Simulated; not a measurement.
**C(111) with Br on 25 % of the top atoms and H on the rest: bands and core levels**

Aim: core-level components, unfolded bands and work function of C(111) with Br on 25 % of the top atoms and H on the rest.

Calculated with an electronic-structure code; DFT, PBE, plane-wave PAW, default files, scalar-relativistic.

## 1. Starting point

The cell holds 32 atoms: 1 Br, 7 H and 24 C. Its edges and angles: a = 5.044 Å, b = 5.044 Å, c = 21.654 Å, α = 90.0°, β = 90.0°, γ = 60.0°. It derives from C. How the cell was made: terminated face; group: Br; share of top atoms: 0.25; rest: H; oxygen in back bonds: 0; lower face: H. Regions: ad, 4 atoms (1 Br and 3 H); L1, 4 atoms (4 C); L2, 4 atoms (4 C); L3, 4 atoms (4 C); mid, 4 atoms (4 C); rest, 12 atoms (8 C and 4 H). Vacuum lies along c.

## 2. Relaxation

The cut or typed positions aren't at rest, and spectra shift with geometry, so the relaxation comes first. 12 atoms are held to stand for the bulk. A dipole correction cancels the field between unlike faces.

The input, input.yaml:

```yaml
crystal:
  lattice:
    - [5.044499777, 0.0, 0.0]
    - [2.5222498885, 4.3686649563, 0.0]
    - [0.0, 0.0, 21.6536689229]
  atoms:
    - { symbol: Br, position: [0.0, 0.0, 0.676729148] }
    - { symbol: H, position: [0.5, 0.0, 0.635627568] }
    - { symbol: H, position: [0.0, 0.5, 0.635627568] }
    - { symbol: H, position: [0.5, 0.5, 0.635627568] }
    - { symbol: C, position: [0.0, 0.0, 0.588522387] }
    - { symbol: C, position: [0.5, 0.0, 0.588522387] }
    - { symbol: C, position: [0.0, 0.5, 0.588522387] }
    - { symbol: C, position: [0.5, 0.5, 0.588522387] }
    - { symbol: C, position: [0.833333333, 0.333333333, 0.564745719] }
    - { symbol: C, position: [0.333333333, 0.333333333, 0.564745719] }
    - { symbol: C, position: [0.833333333, 0.833333333, 0.564745719] }
    - { symbol: C, position: [0.333333333, 0.833333333, 0.564745719] }
    - { symbol: C, position: [0.833333333, 0.333333333, 0.493415714] }
    - { symbol: C, position: [0.333333333, 0.333333333, 0.493415714] }
    - { symbol: C, position: [0.833333333, 0.833333333, 0.493415714] }
    - { symbol: C, position: [0.333333333, 0.833333333, 0.493415714] }
    - { symbol: C, position: [0.166666667, 0.166666667, 0.469639046] }
    - { symbol: C, position: [0.666666667, 0.166666667, 0.469639046] }
    - { symbol: C, position: [0.166666667, 0.666666667, 0.469639046] }
    - { symbol: C, position: [0.666666667, 0.666666667, 0.469639046] }
    - { symbol: C, position: [0.166666667, 0.166666667, 0.398309041] }
    - { symbol: C, position: [0.666666667, 0.166666667, 0.398309041] }
    - { symbol: C, position: [0.166666667, 0.666666667, 0.398309041] }
    - { symbol: C, position: [0.666666667, 0.666666667, 0.398309041] }
    - { symbol: C, position: [0.0, 0.0, 0.374532373] }
    - { symbol: C, position: [0.5, 0.0, 0.374532373] }
    - { symbol: C, position: [0.0, 0.5, 0.374532373] }
    - { symbol: C, position: [0.5, 0.5, 0.374532373] }
    - { symbol: H, position: [0.0, 0.0, 0.323270852] }
    - { symbol: H, position: [0.5, 0.0, 0.323270852] }
    - { symbol: H, position: [0.0, 0.5, 0.323270852] }
    - { symbol: H, position: [0.5, 0.5, 0.323270852] }
kpoints:
  mp_grid: { grid: [6, 6, 1] }
scf:
  occupations: { method: fermi_dirac, width: 0.02 }
  n_extra_bands: 23
hamiltonian:
  xc: pbe
  pseudopotentials: { kind: paw }
output:
  forces: true
  write_potential: true
  volumetric_format: []
efield:
  axis: 3
  dipole_correction: true
relax:
  f_tol: 0.03
  max_steps: 70
  constraints: [{ sites: [20, 21, 22, 23, 24, 25, 26, 27, 28, 29, 30, 31] }]
```

On the command line:

```
> dft run input.yaml --threads 4 --pin off --max-ram 11264MiB --backend cpu --events-out ev --progress --plain --runs-dir out
```

Numbers of over 12 decimals in the logs are rounded to 6 here.

The log of the run:

```text
scf.n_extra_bands = 23 over 55 filled bands (N_el = 110.0): the run solves 78 bands
Engine: dft, aarch64-unknown-linux-gnu
Pseudopotentials: kind: paw
Pseudopotential: Br, paw, valence charge 7, recommended cutoff 420 eV (normal), Br.paw
Pseudopotential: H, paw, valence charge 1, recommended cutoff 420 eV (normal), H.paw
Pseudopotential: C, paw, valence charge 4, recommended cutoff 420 eV (normal), C.paw
Functional definition: PBE
  parameter kappa = 0.804
  parameter beta = 0.066725
  exchange = pbe_x(kappa = kappa, mu = beta*pi^2/3)
  correlation = pbe_c(beta = beta)
Crystal: 32 atoms, lattice volume = 477.198 Å³
Basis set: ecut = 420 eV, 9403 PW (Γ), exchange–correlation on 72×72×300 points (8 copies of the dense FFT grid, shifted against one another)
Bands: 78, of which v1, the nominal top of the filled ones, is band 55 counted from 1 (54 counted from 0)
Symmetry: 6 space group operations
Space group: P3m1 (ITA 156), of the structure as read, at distance tolerance 7.8e-5 Å
k-points: 7 of 36 (time reversal used)
Non-local potential: Br, projectors of the file, l = 0: 2, l = 1: 2, l = 2: 2
Non-local potential: H, projectors of the file, l = 0: 2, l = 1: 1
Non-local potential: C, projectors of the file, l = 0: 2, l = 1: 2, l = 2: 1
PAW form: soft (Blöchl's): semilocal exchange-correlation on the pseudo side does not see the compensation charge
PAW one-centre angular grid: Br, 110 points (default); XC on 64 Gauss nodes
PAW one-centre angular grid: H, 110 points (default); XC on 64 Gauss nodes
PAW one-centre angular grid: C, 110 points (default); XC on 64 Gauss nodes
Initial density: superposition of atomic densities (neutral atoms: chi_scale 0, normalization atom), corrected by the library's trained network
Initial wavefunctions: pseudopotential atomic-orbital guess
Functional: x = pbe(κ = 0.804, μ = 0.219515), c = pbe(β = 0.066725)
SCF iter   1: F=—  HF=-8915.312921 eV  |F-HF|=—  |Δ(HF+E_count)|=         —  Δρ=3.28e-3  dr2=1.70e-1  ethr=1.77e-3  p=0.039 e·Å  D=1.46e-2 V/Å  ΔV_dip=-0.32 eV  dr2_dipole=8.50e-2  V_vac-E_F(+/−)=2.86/3.19 eV  ⟨swp⟩=16.9  Hψ=4523  notcnv=0  defer=62
efield: sawtooth ramp at fractional position 0.9500 (placed from the atoms, in the widest stretch of the axis that holds none; the zero of the levels goes with the place), width 0.1000; the density the first Hamiltonian is built on has a dipole p = 0.039 e·Å; the dipole correction subtracts the counter field D = 1.46e-2 V/Å, which shifts the + side's vacuum level by -0.32 eV against the − side's; the planar-averaged density in the ramp window peaks in size at 1.3e-4 e/Å³
preconditioner: auto → Resta (q_TF=auto, 2.136 Å⁻¹)  ε∞=2.4  [insulator: Δε(μ)=2.995 eV  Ē_g=15.045 eV  σ=0.020 eV  W_gap=1.00  n_scr=80 (ndim 8)  ℏωp=17.8 eV  f_vac=0.553  D(μ)=0.00/eV (n_scr^D=0)  ε∞_Penn≈2.4  vacuum switching on, ρ_ref=1.6e-2 e/Å³]
SCF iter   2: F=—  HF=-8915.275162 eV  |F-HF|=—  |Δ(HF+E_count)|=   3.78e-2  Δρ=2.26e-3  dr2=2.40e-2  ethr=1.55e-4  p=-0.122 e·Å  D=-4.62e-2 V/Å  ΔV_dip=1.00 eV  dr2_dipole=1.33e-3  V_vac-E_F(+/−)=3.45/2.45 eV  ⟨swp⟩=4.7  Hψ=1230  notcnv=0  defer=123
SCF iter   3: F=—  HF=-8915.274062 eV  |F-HF|=—  |Δ(HF+E_count)|=   1.10e-3  Δρ=1.18e-3  dr2=4.67e-3  ethr=2.18e-5  p=-0.112 e·Å  D=-4.24e-2 V/Å  ΔV_dip=0.92 eV  dr2_dipole=4.33e-4  V_vac-E_F(+/−)=3.32/2.40 eV  ⟨swp⟩=3.0  Hψ=678  notcnv=0  defer=123
SCF iter   4: F=—  HF=-8915.275008 eV  |F-HF|=—  |Δ(HF+E_count)|=   9.47e-4  Δρ=3.38e-4  dr2=1.28e-3  ethr=4.25e-6  p=-0.133 e·Å  D=-5.03e-2 V/Å  ΔV_dip=1.09 eV  dr2_dipole=5.93e-7  V_vac-E_F(+/−)=3.38/2.29 eV  ⟨swp⟩=4.1  Hψ=925  notcnv=0  defer=123
SCF iter   5: F=—  HF=-8915.275011 eV  |F-HF|=—  |Δ(HF+E_count)|=   2.34e-6  Δρ=9.45e-5  dr2=3.68e-5  ethr=1.17e-6  p=-0.138 e·Å  D=-5.23e-2 V/Å  ΔV_dip=1.13 eV  dr2_dipole=1.40e-6  V_vac-E_F(+/−)=3.37/2.24 eV  ⟨swp⟩=3.4  Hψ=852  notcnv=0  defer=123
SCF iter   6: F=-8915.275028 eV  HF=-8915.275029 eV  |F-HF|=6.91e-7  |Δ(HF+E_count)|=   1.81e-5  Δρ=2.61e-5  dr2=4.28e-6  ethr=2.05e-8  p=-0.140 e·Å  D=-5.29e-2 V/Å  ΔV_dip=1.15 eV  dr2_dipole=3.90e-9  V_vac-E_F(+/−)=3.37/2.23 eV  ⟨swp⟩=14.1  Hψ=5980  notcnv=0
SCF 1 converged in 6 iterations: F = -8915.275028 eV  dr2 = 4.28e-6
  greatest PAW one-centre occupation: 0.916 electrons in one spin orbital (limit 2), on the Br atom at site 0 (counted from 0), in its partial waves of l = 0
relax step   1: F+E_penalty+E_count = -8915.27502821 eV  Δ(F+E_penalty+E_count) = +0.000e0 eV  max|allowed force component| = 3.815e0 eV/Å  Δτ_max = 0.0000 Å  (6 SCF iters, dr2 threshold 2.25e-5 eV, accepted)
Initial density: handed on by an earlier stage of this run
Initial wavefunctions: those handed on with the density
iter 1 solved again at ethr=7.01e-5 eV; its pass at ethr=3.10e-3 eV (dr2=7.71e-2 eV) is discarded
SCF iter   1: F=—  HF=-8915.716630 eV  |F-HF|=—  |Δ(HF+E_count)|=         —  Δρ=4.71e-3  dr2=7.30e-2  ethr=7.01e-5  p=-0.140 e·Å  D=-5.29e-2 V/Å  ΔV_dip=1.15 eV  dr2_dipole=1.37e-3  V_vac-E_F(+/−)=3.40/2.26 eV  ⟨swp⟩=2.4  Hψ=1994  notcnv=0  defer=126
efield: sawtooth ramp at fractional position 0.9500 (handed on by an earlier solve), width 0.1000; the density the first Hamiltonian is built on has a dipole p = -0.140 e·Å; the dipole correction subtracts the counter field D = -5.29e-2 V/Å, which shifts the + side's vacuum level by +1.15 eV against the − side's; the planar-averaged density in the ramp window peaks in size at 2.5e-6 e/Å³
preconditioner: auto → Resta (q_TF=auto, 2.136 Å⁻¹)  ε∞=2.4  [insulator: Δε(μ)=2.797 eV  Ē_g=14.911 eV  σ=0.020 eV  W_gap=1.00  n_scr=80 (ndim 8)  ℏωp=17.8 eV  f_vac=0.555  D(μ)=0.00/eV (n_scr^D=0)  ε∞_Penn≈2.4  vacuum switching on, ρ_ref=1.6e-2 e/Å³]
SCF iter   2: F=—  HF=-8915.698191 eV  |F-HF|=—  |Δ(HF+E_count)|=   1.84e-2  Δρ=1.94e-3  dr2=8.07e-3  ethr=6.64e-5  p=-0.161 e·Å  D=-6.09e-2 V/Å  ΔV_dip=1.32 eV  dr2_dipole=2.77e-7  V_vac-E_F(+/−)=3.57/2.25 eV  ⟨swp⟩=3.0  Hψ=734  notcnv=0  defer=126
SCF iter   3: F=—  HF=-8915.696420 eV  |F-HF|=—  |Δ(HF+E_count)|=   1.77e-3  Δρ=6.21e-4  dr2=1.02e-3  ethr=7.34e-6  p=-0.158 e·Å  D=-6.00e-2 V/Å  ΔV_dip=1.30 eV  dr2_dipole=5.48e-5  V_vac-E_F(+/−)=3.56/2.26 eV  ⟨swp⟩=2.4  Hψ=891  notcnv=0  defer=126
SCF iter   4: F=—  HF=-8915.696267 eV  |F-HF|=—  |Δ(HF+E_count)|=   1.53e-4  Δρ=1.11e-4  dr2=6.46e-5  ethr=9.31e-7  p=-0.163 e·Å  D=-6.16e-2 V/Å  ΔV_dip=1.33 eV  dr2_dipole=1.48e-5  V_vac-E_F(+/−)=3.59/2.25 eV  ⟨swp⟩=2.0  Hψ=799  notcnv=0  defer=126
[...]
preconditioner: auto → Resta (q_TF=auto, 2.136 Å⁻¹)  ε∞=2.4  [insulator: Δε(μ)=2.745 eV  Ē_g=14.947 eV  σ=0.020 eV  W_gap=1.00  n_scr=80 (ndim 8)  ℏωp=17.8 eV  f_vac=0.552  D(μ)=0.00/eV (n_scr^D=0)  ε∞_Penn≈2.4  vacuum switching on, ρ_ref=1.6e-2 e/Å³]
SCF iter   2: F=—  HF=-8915.783831 eV  |F-HF|=—  |Δ(HF+E_count)|=   5.79e-5  Δρ=1.28e-5  dr2=2.81e-7  ethr=1.26e-9  p=-0.200 e·Å  D=-7.59e-2 V/Å  ΔV_dip=1.64 eV  dr2_dipole=1.33e-11  V_vac-E_F(+/−)=3.95/2.31 eV  ⟨swp⟩=2.0  Hψ=607  notcnv=0  defer=124
SCF iter   3: F=-8915.783831 eV  HF=-8915.783831 eV  |F-HF|=2.71e-8  |Δ(HF+E_count)|=   5.77e-8  Δρ=3.73e-6  dr2=5.95e-8  ethr=9.09e-11  p=-0.200 e·Å  D=-7.59e-2 V/Å  ΔV_dip=1.64 eV  dr2_dipole=9.07e-11  V_vac-E_F(+/−)=3.95/2.31 eV  ⟨swp⟩=11.9  Hψ=4366  notcnv=0
SCF 6 converged in 3 iterations: F = -8915.783831 eV  dr2 = 5.95e-8
relax step   6: F+E_penalty+E_count = -8915.78383133 eV  Δ(F+E_penalty+E_count) = -4.045e-7 eV  max|allowed force component| = 1.006e-2 eV/Å  Δτ_max = 0.0000 Å  (3 SCF iters, accepted)
NSCF: frozen V_eff on 7 k-points
the band table was solved once a step of the walk had ended and its energy, with any forces and stress, was formed, with the checks that follow a solve (4416 applications of the Hamiltonian). They found nothing against the state; the energy, forces and stress were not computed again (output.eigenvalues in the input reference)
WARN: The output density's exchange-correlation potential varies sharply where the density is thin. Do not read a vacuum level from v_tot or v_xc, or from such a field of the output density. On a cell that repeats whose density bears no net charge and no dipole along the vacuum's axis use v_es (v_loc + v_h of the components); under efield.dipole_correction with no amplitude use v_es + v_field, which holds any externa [...]
SCF converged after 3 iterations
Free energy (F): -8915.783831 eV
Harris-Foulkes:  -8915.783831 eV  (|F-HF|=2.71e-8)
Internal energy: -8915.783831 eV  (E = F + TS)
E sigma→0 (E₀):  -8915.783831 eV
Fermi energy:    2.585391 eV
Dipole field:    D = -0.075931 V/Å  (p = -0.200242 e·Å, saw-weighted, corrected)
Work function:   Φ+ = 3.9534 eV   Φ− = 2.3090 eV
Levels:          The Fermi level and band energies are counted from a zero that moves with the ramp; work functions are not
--- Per-component energies (eV) ---
  E_band       = -761.411476
  E_kinetic    = 2437.965100
  E_local      = -80346.276127  (includes V_loc(G=0)·N_el)
  E_nonlocal   = 723.029452
  E_hartree    = 39117.204746
  E_xc         = -1494.370502
  E_vxc        = -1632.896188  (∫ρ·V_xc dr)
  E_paw        = -4631.969972  (= ΣΔE_a)
  E_vpaw       = -176.402582  (= ΣTr[D̂ρ^β])
  E_aug_tail   = -0.009326  (compensation charges beyond the density's cutoff)
  E_efield     = 0.007602  (sawtooth field / dipole correction)
  E_vefield    = -1.277056  (∫n·V_field dr)
  E_ewald      = 35278.635194
  E_smearing   = -0.000000  (= −TS)
  E_closure    = 0.000000  (closes the sum)
  Σ components = -8915.783831   (vs F -8915.783831, Δ=0.00e0)
--- Forces (eV/Å), atoms counted from 1 ---
  atom   1  Br     0.00000000     0.00000000     0.00231094
  atom   2  H     -0.00000000     0.00118008     0.00443702
  atom   3  H      0.00102198    -0.00059004     0.00443702
  atom   4  H     -0.00102198    -0.00059004     0.00443702
  atom   5  C     -0.00000000    -0.00000000    -0.00293567
  atom   6  C     -0.00000000     0.00514652    -0.00047542
  atom   7  C      0.00445702    -0.00257326    -0.00047542
  atom   8  C     -0.00445702    -0.00257326    -0.00047542
  atom   9  C      0.00000000     0.00439554    -0.00623145
  atom  10  C      0.00000000     0.00000000    -0.00304103
  atom  11  C     -0.00380665    -0.00219777    -0.00623145
  atom  12  C      0.00380665    -0.00219777    -0.00623145
  atom  13  C      0.00000000     0.00008455     0.00379138
  atom  14  C     -0.00000000    -0.00000000     0.00118237
  atom  15  C     -0.00007322    -0.00004228     0.00379138
  atom  16  C      0.00007322    -0.00004228     0.00379138
  atom  17  C     -0.00038120    -0.00022009     0.00309704
  atom  18  C      0.00038120    -0.00022009     0.00309704
  atom  19  C      0.00000000     0.00044018     0.00309704
  atom  20  C      0.00000000     0.00000000    -0.01006047
  atom  21  C     -0.01641617    -0.00947788    -0.92816513
  atom  22  C      0.01641617    -0.00947788    -0.92816513
  atom  23  C      0.00000000     0.01895576    -0.92816513
  atom  24  C     -0.00000000    -0.00000000    -0.80007342
  atom  25  C      0.00000000     0.00000000     0.75444902
  atom  26  C      0.00000000     0.00579701     0.79105366
  atom  27  C      0.00502036    -0.00289851     0.79105366
  atom  28  C     -0.00502036    -0.00289851     0.79105366
  atom  29  H      0.00000000    -0.00000000     0.11201621
  atom  30  H      0.00000000    -0.00442260     0.11450008
  atom  31  H     -0.00383008     0.00221130     0.11450008
  atom  32  H      0.00383008     0.00221130     0.11450008
  max |Σ_I F_I| component: 1.31e-4 eV/Å
--- Band table (eV; the first three rows and the last of 7) ---
  k-point 0: bands = [... 51 lower, 0.1692, 0.1692, 1.2061, 1.2061, 3.9509, 4.3176, 5.6169, 6.0967, ... 19 higher]
  k-point 1: bands = [... 51 lower, -0.1698, -0.1369, 0.4944, 0.9471, 4.0922, 4.4024, 5.8308, 6.2086, ... 19 higher]
  k-point 2: bands = [... 51 lower, -0.7036, -0.6010, -0.0628, 0.2948, 4.2729, 4.7587, 6.3072, 6.4478, ... 19 higher]
  k-point 6: bands = [... 51 lower, -0.8173, -0.6535, -0.2600, -0.0522, 4.3700, 6.0367, 6.0368, 6.0397, ... 19 higher]
--- Relaxed structure (6 steps of the walk, 6 accepted, 0 SCFs on fresh bases) ---
  F+E_penalty+E_count = -8915.78383133 eV   max|allowed force component| = 1.006e-2 eV/Å
  atoms:
    - { symbol: Br, position: [1.962921751832261e-18, 0, 0.682907] }
    - { symbol: H, position: [0.499977, 4.578612560313165e-5, 0.638471] }
    - { symbol: H, position: [4.578612560313111e-5, 0.499977, 0.638471] }
    - { symbol: H, position: [0.499977, 0.499977, 0.638471] }
    - { symbol: C, position: [-3.4993999426006897e-19, 0, 0.587421] }
    - { symbol: C, position: [0.499721, 0.000557352, 0.587689] }
    - { symbol: C, position: [0.000557352, 0.499721, 0.587689] }
    - { symbol: C, position: [0.499721, 0.499721, 0.587689] }
    - { symbol: C, position: [0.833036, 0.333928, 0.565620] }
    - { symbol: C, position: [0.333333, 0.333333, 0.564823] }
    - { symbol: C, position: [0.833036, 0.833036, 0.565620] }
    - { symbol: C, position: [0.333928, 0.833036, 0.565620] }
    - { symbol: C, position: [0.833958, 0.332083, 0.493461] }
    - { symbol: C, position: [0.333333, 0.333333, 0.493386] }
    - { symbol: C, position: [0.833958, 0.833958, 0.493461] }
    - { symbol: C, position: [0.332083, 0.833958, 0.493461] }
    - { symbol: C, position: [0.166681, 0.166681, 0.469644] }
    - { symbol: C, position: [0.666638, 0.166681, 0.469644] }
    - { symbol: C, position: [0.166681, 0.666638, 0.469644] }
    - { symbol: C, position: [0.666667, 0.666667, 0.470057] }
    - { symbol: C, position: [0.166667, 0.166667, 0.398309041] }
    - { symbol: C, position: [0.666667, 0.166667, 0.398309041] }
    - { symbol: C, position: [0.166667, 0.666667, 0.398309041] }
    - { symbol: C, position: [0.666667, 0.666667, 0.398309041] }
    - { symbol: C, position: [0.0, 0.0, 0.374532373] }
    - { symbol: C, position: [0.5, 0.0, 0.374532373] }
    - { symbol: C, position: [0.0, 0.5, 0.374532373] }
    - { symbol: C, position: [0.500000, 0.5, 0.374532373] }
    - { symbol: H, position: [0.0, 0.0, 0.323270852] }
    - { symbol: H, position: [0.5, 0.0, 0.323270852] }
    - { symbol: H, position: [0.0, 0.5, 0.323270852] }
    - { symbol: H, position: [0.500000, 0.5, 0.323270852] }
```

The job ended after 41 s (4 threads of Arm Neoverse V1, shared host; peak memory 1.1 GiB; 2.6 min of CPU time).

Step by step:

| step | energy less that of the first step (eV) | largest force component (eV/Å) |
| --- | --- | --- |
| 1 | 0.0000 | 3.8152 |
| 2 | -0.4212 | 1.2294 |
| 3 | -0.5021 | 0.3604 |
| 4 | -0.5083 | 0.1458 |
| 5 | -0.5088 | 0.0099 |
| 6 | -0.5088 | 0.0101 |

Forces are held to the 6 operations that the run works with; a distortion that breaks them can't arise in this run.

The atoms that moved most (Å):

| atom | dx | dy | dz | length |
| --- | --- | --- | --- | --- |
| Br1 | 0.000 | 0.000 | 0.134 | 0.134 |
| H2 | 0.000 | 0.000 | 0.062 | 0.062 |
| H3 | 0.000 | 0.000 | 0.062 | 0.062 |
| H4 | 0.000 | 0.000 | 0.062 | 0.062 |
| C5 | 0.000 | 0.000 | -0.024 | 0.024 |
| C9 | 0.000 | 0.003 | 0.019 | 0.019 |
| C12 | 0.002 | -0.001 | 0.019 | 0.019 |
| C11 | -0.002 | -0.001 | 0.019 | 0.019 |

This step gave:

* free energy: -8915.7838 eV
* Fermi energy: 2.585 eV
* symmetry operations: 6
* gap on the k-mesh: 2.745 eV
* ionisation potential, upper face: 5.332 eV
* upper vacuum level less the lowest empty level (Kohn–Sham affinity): 2.588 eV
* ionisation potential, lower face: 3.688 eV

The relaxation ends 16 meV an atom lower, with a largest force component of 0.010 eV/Å on the free atoms.

(Part 1 of 4 ends here.)

[Logs are printed without paths, hosts, clocks, repeated set-up lines and the standing remarks that a program may print on its own settings, such as how far it seeks lower states.]

[Hosts, paths, dates, database ids (printed as entryN), source tags and the programs' standing remarks are cut or masked in the printed files.]

[Maps of the electrostatic potential energy from the program leave out the sawtooth potential of an applied field or a dipole correction, so their vacuum need not be flat; work functions include it.]
